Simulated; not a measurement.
The calculation used an electronic-structure code, DFT PBE, scalar-relativistic, plane waves, PAW. Cutoff 420 eV, Γ-centred meshes of about 0.25 Å⁻¹ or finer for metals and 0.3 Å⁻¹ for insulators (2π included), Gaussian smearing. No spin polarisation.

These relaxed cells of BeCd₃Te₄ all derive from the zinc-blende structure, more or less distorted, and differ in how Be and Cd are arranged on its sites.

Cell 1.

```
CELL_PARAMETERS angstrom
6.37505 0.00000 0.00000
0.00000 6.37505 0.00000
0.00000 0.00000 6.37505
ATOMIC_POSITIONS crystal
Be 0.00000 0.00000 0.00000
Cd 0.50000 0.00000 0.50000
Cd 0.00000 0.50000 0.50000
Cd 0.50000 0.50000 0.00000
Te 0.22653 0.77347 0.77347
Te 0.77347 0.77347 0.22653
Te 0.77347 0.22653 0.77347
Te 0.22653 0.22653 0.22653
```

Cell 2.

```
CELL_PARAMETERS angstrom
-3.18931 3.18931 6.34009
3.18931 -3.18931 6.34009
3.18931 3.18931 -6.34009
ATOMIC_POSITIONS crystal
Be 0.00000 0.00000 0.00000
Cd 0.25000 0.75000 0.50000
Cd 0.75000 0.25000 0.50000
Cd 0.50000 0.50000 0.00000
Te 0.66266 0.66266 0.55313
Te 0.33734 0.89048 0.00000
Te 0.89048 0.33734 0.00000
Te 0.10952 0.10952 0.44687
```

Cell 3.

```
CELL_PARAMETERS angstrom
4.46480 0.00000 0.00000
0.00000 4.46480 0.00000
0.00000 0.00000 13.03795
ATOMIC_POSITIONS crystal
Be 0.00000 0.00000 0.00000
Cd 0.50000 0.50000 0.23184
Cd 0.50000 0.50000 0.76816
Cd 0.00000 0.00000 0.50000
Te 0.00000 0.50000 0.09623
Te 0.50000 0.00000 0.90377
Te 0.50000 0.00000 0.36589
Te 0.00000 0.50000 0.63411
```

**Question.** Rank the orderings by energy per atom.

**Answer.** Cell 2 (I-42m) is lowest; cell 1 (P-43m) lies 14 meV/atom higher and cell 3 (P-4m2) lies 32 meV/atom higher. Cell 2, 32.2 Å³/atom, gap 1.07 eV on its mesh: Be has 4 Te at 2.48 Å; Cd on a site of symmetry -4 has 4 Te at 2.85 Å; Cd on a site of symmetry -42m is surrounded by 4 Te at 2.88 Å; Te is surrounded by 1 Be at 2.48 Å and 3 Cd at 2.85–2.88 Å. Cell 1, 32.4 Å³/atom, gap 1.11 eV on its mesh: Be is surrounded by 4 Te at 2.50 Å; around Cd lie 4 Te at 2.86 Å; around Te lie 1 Be at 2.50 Å and 3 Cd at 2.86 Å. Cell 3, 32.5 Å³/atom, gap 0.94 eV on its mesh: Be has 4 Te at 2.56 Å; around Cd on a site of symmetry 2mm lie 4 Te at 2.84–2.85 Å; Cd on a site of symmetry -4m2 has 4 Te at 2.84 Å; Te on its first site is surrounded by 2 Be at 2.56 Å and 2 Cd at 2.85 Å; 1 more site not described.

These runs have no spin–orbit coupling, which can matter for Te. Kohn–Sham gaps at this level usually fall short of measured ones. The missing spin–orbit coupling can work the other way here. With atoms moved at random, cell 1 came back. Cell 2 and cell 3 had no clear such test and can be saddle points. Other orderings may lie lower. Some types were kept out of the candidates beforehand, so the set may lack a known form.

Timing: 4 of the runs behind this (PBE cell relaxation; inputs of 8 to 16 atoms) took 43 s to 4.3 min of wall time each, on 1 to 4 threads of Intel Xeon Platinum 8259CL (Skylake/Cascade Lake). Launch command of the longest: `dft run input.yaml --threads 1 --pin off --max-ram 2560MiB --backend cpu --events-out ev --progress --plain --runs-dir out`. The hosts were shared, and the program was a development build.
